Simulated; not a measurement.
Level of theory: DFT PBE, scalar-relativistic, plane waves, PAW. All cells share a 420 eV cutoff and Γ-centred k meshes spaced at most about 0.3 Å⁻¹ (about 0.25 or finer for metals, 2π included). No spin polarisation.

Each guess is relaxed in cell and atoms at zero pressure, on a coarse mesh first where it starts far from rest and then on a converged one. The steps can't lower the symmetry of the start, but it can rise. Energies are static (0 K, no zero-point motion).

Two unrelaxed guesses for GaP3O6:

A.

```yaml
crystal:
  lattice:
    - [-2.95939, 2.95939, 4.10150]
    - [2.95939, -2.95939, 4.10150]
    - [2.95939, 2.95939, -4.10150]
  atoms:
    - { symbol: Ga, position: [0.00000, 0.00000, 0.00000] }
    - { symbol: P, position: [0.75000, 0.25000, 0.50000] }
    - { symbol: P, position: [0.50000, 0.50000, 0.00000] }
    - { symbol: P, position: [0.25000, 0.75000, 0.50000] }
    - { symbol: O, position: [0.00000, 0.70111, 0.70111] }
    - { symbol: O, position: [0.70111, 0.00000, 0.70111] }
    - { symbol: O, position: [0.29889, 0.00000, 0.29889] }
    - { symbol: O, position: [0.00000, 0.29889, 0.29889] }
    - { symbol: O, position: [0.22095, 0.22095, 0.00000] }
    - { symbol: O, position: [0.77905, 0.77905, 0.00000] }
```

B.

```yaml
crystal:
  lattice:
    - [0.00000, 4.17693, 4.17693]
    - [4.17693, 0.00000, 4.17693]
    - [4.17693, 4.17693, 0.00000]
  atoms:
    - { symbol: Ga, position: [0.00000, 0.00000, 0.00000] }
    - { symbol: P, position: [0.25000, 0.25000, 0.25000] }
    - { symbol: P, position: [0.75000, 0.75000, 0.75000] }
    - { symbol: P, position: [0.50000, 0.50000, 0.50000] }
    - { symbol: O, position: [0.78643, 0.21357, 0.21357] }
    - { symbol: O, position: [0.21357, 0.78643, 0.78643] }
    - { symbol: O, position: [0.21357, 0.78643, 0.21357] }
    - { symbol: O, position: [0.78643, 0.21357, 0.78643] }
    - { symbol: O, position: [0.21357, 0.21357, 0.78643] }
    - { symbol: O, position: [0.78643, 0.78643, 0.21357] }
```

**Question.** Which guess leads to the lower structure, and by how much?

**Answer.** B ends lower, by 39 meV/atom. A: I4/mmm at 14.4 Å³/atom → I4/mmm at 13.9 Å³/atom; B: Fm-3m at 14.6 Å³/atom → Fm-3m at 9.8 Å³/atom. Counting O atoms around Ga and P (those within 1.25 times the shortest such distance or 1.15 times the sum of covalent radii, 1.27 where that leaves under three; a plus sign parts nearer from farther groups; the shortest distance is added where it exceeds 1.18 times the sum of covalent radii; a slash parts the counts of unlike sites), the end of A has Ga 2+4, P 2/4 and the end of B has Ga 6, P 6/12 from 2.6 Å. End of A. Conventional cell: a = 6.450 Å, c = 6.668 Å. Ga is surrounded by 2 O at 1.83 Å and 4 O at 2.06 Å; around P on a site of symmetry -4m2 lie 4 O at 2.04 Å; around O on a site of symmetry m2m lie 2 P at 2.04 Å, 1 Ga at 2.06 Å and 1 O at 2.34 Å; 2 more sites not described. End of B. Conventional cell: a = 7.309 Å. Around Ga lie 6 O at 1.94 Å; P on a site of symmetry -43m is surrounded by 12 O at 2.59 Å (long against the sum of covalent radii); O is surrounded by 1 P at 1.71 Å, 1 Ga at 1.94 Å, 4 O at 2.42 Å and 4 P at 2.59 Å; 1 more site not described.

Ends held by symmetry can be saddle points. A magnetic state wasn't ruled out in cells without spin, among them Fm-3m, I4/mmm.
